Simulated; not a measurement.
## Br started on a N site in zincblende AlN, 64 atoms, charge +2

All numbers come from an electronic-structure code (PAW, plane waves, no spin–orbit coupling) at the single k point (¼, ¼, ¼) without its symmetry partners. The atoms were relaxed with PBEsol in a fixed cell; other functionals are single points on those atoms unless said otherwise. The valence top and gap of the host come from its small cell on a dense mesh, with the band extrema sought between the mesh points, lined up by the mean potential, PBEsol gap 3.19 eV, HSE06 gap 4.55 eV. The charge correction uses an assumed dielectric constant of 8.5.

Cell: a = 8.755 Å, b = 8.755 Å, c = 8.755 Å, α = 90.00°, β = 90.00°, γ = 90.00°.

Nearest atoms after relaxation, from the placed atom (for vacancies from the middle of the vacant sites): Al at 2.35 Å, Al at 2.35 Å, Al at 2.35 Å, Al at 2.35 Å, N at 3.15 Å, N at 3.15 Å, N at 3.15 Å, N at 3.15 Å.

Chemical potentials μ are those of reference phases of the elements at zero temperature by the same functional (the usual solids, diamond for C, grey Sn, and the molecules H2, N2, O2, F2, Cl2, Br2 and S8).

```
functional  E(defect) − E(host) − Σ nμ + q·E_VBM (eV)  monopole (eV)  alignment (eV)  formation energy at E_F = VBM (eV)  moment (μB)                         wall time, shared host
    PBEsol                                      -0.65           1.10            0.08                                0.53  0 (no spin)  19 s on 7 threads of Neoverse-V2 (relaxation)
```

**Question.** Estimate the formation energy and moment that HSE06 gives on these atoms.

**Answer.** -0.88 eV at E_F = VBM (-2.09 eV before the monopole term 1.10 eV and the alignment 0.11 eV), moment 0 (no spin).

**Question.** How does the monopole term follow by hand for this cubic cell?

**Answer.** q²·α·e²/(4πε₀)/(2εL) with the Madelung constant α = 2.837 and e²/4πε₀ = 14.40 eV·Å: 4 × 2.837 × 14.40 / (2 × 8.5 × 8.755) = 1.10 eV.

HSE06 one-electron levels near the gap (the ten most localised at most), from the host's valence top, not corrected for the charge's images:

| level (eV) | spin | filling | atoms sharing it | element of the atom with most weight |
| --- | --- | --- | --- | --- |
| -0.28 | both | 2.00 | 40.0 | spread |
| -0.28 | both | 2.00 | 40.0 | spread |
| -0.07 | both | 2.00 | 33.6 | spread |
| -0.04 | both | 2.00 | 33.6 | spread |
| -0.04 | both | 2.00 | 33.6 | spread |
| 0.09 | both | 2.00 | 36.5 | spread |
| 0.09 | both | 2.00 | 36.5 | spread |

All elements are taken at their own reference at once; growth conditions shift these energies, within the limits that competing phases set.

One k point and a cell of this size can leave errors of several tenths of an eV in such numbers.
